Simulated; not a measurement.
All numbers below come from DFT PBE, scalar-relativistic, plane waves, PAW. Settings: cutoff 420 eV, Γ-centred meshes spaced at most about 0.3 Å⁻¹, and about 0.25 Å⁻¹ or finer for metals (2π included), Gaussian smearing. No spin polarisation in the final relaxations.

Temperature and zero-point effects are left out.

Two forms of BiSbSe3 were relaxed alike.

A.

```
Sb Bi Se
1.0
     5.44208    0.00000    0.00000
     0.00000    5.44208    0.00000
     0.00000    0.00000    5.44208
Sb Bi Se
1 1 3
Direct
  0.00000 0.00000 0.00000
  0.50000 0.50000 0.50000
  0.50000 0.00000 0.50000
  0.00000 0.50000 0.50000
  0.50000 0.50000 0.00000
```

B.

```
Sb Bi Se
1.0
     3.08980    1.78390    4.74958
    -3.08980    1.78390    4.74958
     0.00000   -3.56780    4.74958
Sb Bi Se
1 1 3
Direct
  0.00000 0.00000 0.00000
  0.50000 0.50000 0.50000
  0.50000 0.50000 0.00000
  0.00000 0.50000 0.50000
  0.50000 0.00000 0.50000
```

Question: Which form is favoured at zero pressure, and by what margin per atom?

Answer: B is lower, by 176 meV/atom. A has the cubic perovskite type, space group Pm-3m (No. 221), 32.2 Å³/atom and no gap on its mesh; B has space group R-3m (No. 166), 31.4 Å³/atom and no gap. Counting Sb or Se atoms around Bi (for each partner element, those within 1.25 times its shortest distance or 1.15 times the sum of covalent radii, where it is the nearest in units of that sum or under 1.3), A and B both have Bi 6. Even the lower one lies +0.37 eV/atom against the reference forms of the elements (uncorrected), so neither is stable at this level. Both come from invented guesses. A third cell relaxed alike, in R32, lies 298 meV/atom below the lower of the two.

Spin–orbit coupling, which can matter for Bi and Sb, is left out. A magnetic state wasn't ruled out in cells without spin, among them R-3m. Cells relaxed within their symmetry can be saddle points.

Cost: 3 of the runs behind this (PBE cell relaxation; inputs of 5 atoms) took 47 s to 6.3 min of wall time each, on one thread of Intel Xeon Platinum 8488C (Sapphire Rapids). Launch command: `dft run input.yaml --threads 1 --pin off --max-ram 2560MiB --backend cpu --events-out ev --progress --plain --runs-dir out`. The hosts were shared, and the program was a development build.
